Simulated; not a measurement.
Start of a relaxation of Ge₂F:

```
Ge F
1.0
     5.31388    0.00000    0.00000
     0.00000    5.31388    0.00000
     0.00000    0.00000    3.57910
Ge F
4 2
Direct
  0.30500 0.30500 0.00000
  0.19500 0.80500 0.50000
  0.69500 0.69500 0.00000
  0.80500 0.19500 0.50000
  0.00000 0.00000 0.00000
  0.50000 0.50000 0.50000
```

These are results of DFT PBE, scalar-relativistic, plane waves, PAW, not measurements. Cutoff 420 eV, Gaussian smearing, Γ-centred meshes. Cell and atoms relax first on a coarse mesh and then on a finer one. In between, the cell is made exact in the group found at 0.06 Å. In metals the finer mesh still leaves noise of several meV/atom or more. The steps can't lower the symmetry of their start. No spin polarisation.

A guess keeps its type if space group and coordination stay and the shape of the cell changes little (axis ratios within about 15 %, angles within 6°); the volume may change.

**Question.** Does it keep its structure type, or change into something else?

**Answer.** It doesn't keep its type. The symmetry stays P4_2/mnm (No. 136). The volume per atom grows by 16.4 %, from 16.8 to 19.6 Å³. The shortest distance goes from 2.29 Å (Ge–F) to 2.02 Å (Ge–F). The ratio c/a of the conventional cell changes by a factor of 1.59. Counting neighbours within 15 % of an atom's shortest distance, the start has F 6, Ge 3 and the end F 2, Ge 1. In detail, at the end Ge has 1 F at 2.02 Å; F has 2 Ge at 2.02 Å.

```xyz
6
Lattice="4.7947 0.0000 0.0000 0.0000 4.7947 0.0000 0.0000 0.0000 5.1191" Properties=species:S:1:pos:R:3 pbc="T T T"
Ge    1.4281    1.4281    0.0000
Ge    0.9693    3.8254    2.5596
Ge    3.3666    3.3666    0.0000
Ge    3.8254    0.9693    2.5596
F     0.0000    0.0000    0.0000
F     2.3973    2.3973    2.5596
```

Formation energies are uncorrected and refer to the elements' standard structures at the same level (F₂ as a molecule).

**Question.** At what energy does it end?

**Answer.** −0.21 eV/atom.

The last run used an 8×8×8 mesh for its 6-atom cell and Gaussian smearing of 0.10 eV. Weakly bound directions are ill-defined at this level, which has no dispersion term. A structure relaxed within its symmetry needn't be a true minimum. Another cell of Ge2F relaxed alike, in P4_2/nmc, lies 0.36 eV/atom lower, so this cell isn't the stable form at this level.

Wall-clock times with 6 atoms in the input, where recorded: PBE single point, 2.9 s; PBE cell relaxation (3 runs), 62 s to 3.8 min each. They ran on one thread of Intel Xeon 6975P-C (Granite Rapids). Launch command: `dft run input.yaml --threads 1 --pin off --max-ram 2560MiB --backend cpu --events-out ev --progress --plain --runs-dir out`. This isn't a like-for-like benchmark. The hosts were shared, and the program was a development build.
